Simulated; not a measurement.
All numbers below come from DFT PBE, scalar-relativistic, plane waves, PAW. Settings: cutoff 420 eV, Γ-centred meshes spaced at most about 0.3 Å⁻¹, and about 0.25 Å⁻¹ or finer for metals (2π included), Gaussian smearing. No spin polarisation.

Temperature and zero-point effects are left out.

Two relaxed structures of Si₃P₂:

A.

```cif
data_structure
_symmetry_space_group_name_H-M 'I4/mmm'
_symmetry_Int_Tables_number 139
_cell_length_a 4.5706
_cell_length_b 4.5706
_cell_length_c 7.6820
_cell_angle_alpha 90.000
_cell_angle_beta 90.000
_cell_angle_gamma 90.000
_cell_volume 160.48
loop_
_atom_site_label
_atom_site_type_symbol
_atom_site_symmetry_multiplicity
_atom_site_Wyckoff_symbol
_atom_site_fract_x
_atom_site_fract_y
_atom_site_fract_z
_atom_site_occupancy
Si1 Si 2 a 0.00000 0.00000 0.00000 1
Si2 Si 4 e 0.00000 0.00000 0.34697 1
P1 P 4 d 0.00000 0.50000 0.25000 1
```

B.

```cif
data_structure
_symmetry_space_group_name_H-M 'P-6m2'
_symmetry_Int_Tables_number 187
_cell_length_a 3.8137
_cell_length_b 3.8137
_cell_length_c 7.5671
_cell_angle_alpha 90.000
_cell_angle_beta 90.000
_cell_angle_gamma 120.000
_cell_volume 95.32
loop_
_atom_site_label
_atom_site_type_symbol
_atom_site_symmetry_multiplicity
_atom_site_Wyckoff_symbol
_atom_site_fract_x
_atom_site_fract_y
_atom_site_fract_z
_atom_site_occupancy
Si1 Si 2 g 0.00000 0.00000 0.33402 1
Si2 Si 1 a 0.00000 0.00000 0.00000 1
P1 P 1 f 0.66667 0.33333 0.50000 1
P2 P 1 e 0.66667 0.33333 0.00000 1
```

Question: Which form is favoured at zero pressure, and by what margin per atom?

Answer: A is lower, by 215 meV/atom. A has space group I4/mmm (No. 139), 16.0 Å³/atom and no gap on its mesh; B has space group P-6m2 (No. 187), 19.1 Å³/atom and no gap. Counting P atoms around Si (those within 1.25 times the shortest such distance or 1.15 times the sum of covalent radii; the shortest distance is added where it is long for a bond; a slash parts the counts of unlike sites), A has Si 4/8 from 3.0 Å and B has Si 3. A holds Si–Si pairs (shortest 2.35 Å); B holds Si–Si chains (shortest 2.51 Å). The denser one is the lower, and pressure would at first widen the difference. Even the lower one lies +0.32 eV/atom against the reference forms of the elements (uncorrected), so neither is stable at this level. In A, Si on a site of symmetry 4/mmm is surrounded by 2 Si at 2.67 Å and 8 P at 2.99 Å; around Si on a site of symmetry 4mm lie 1 Si at 2.35 Å, 4 P at 2.40 Å and 1 Si at 2.67 Å; P is surrounded by 4 Si at 2.40 Å and 4 Si at 2.99 Å. In B, around Si on a site of symmetry 3m lie 2 Si at 2.51–2.53 Å and 3 P at 2.53 Å; around Si on a site of symmetry -6m2 lie 3 P at 2.20 Å and 2 Si at 2.53 Å; around P on its first site lie 6 Si at 2.53 Å; 1 more site not described. Both come from invented guesses. The lowest form computed isn't among them: it has space group P-4m2 (No. 115), 15.9 Å³/atom and lies 18 meV/atom below the best shown.

Cells relaxed within their symmetry can be saddle points. Some types were kept out of the candidates beforehand, so the set may lack a known form.
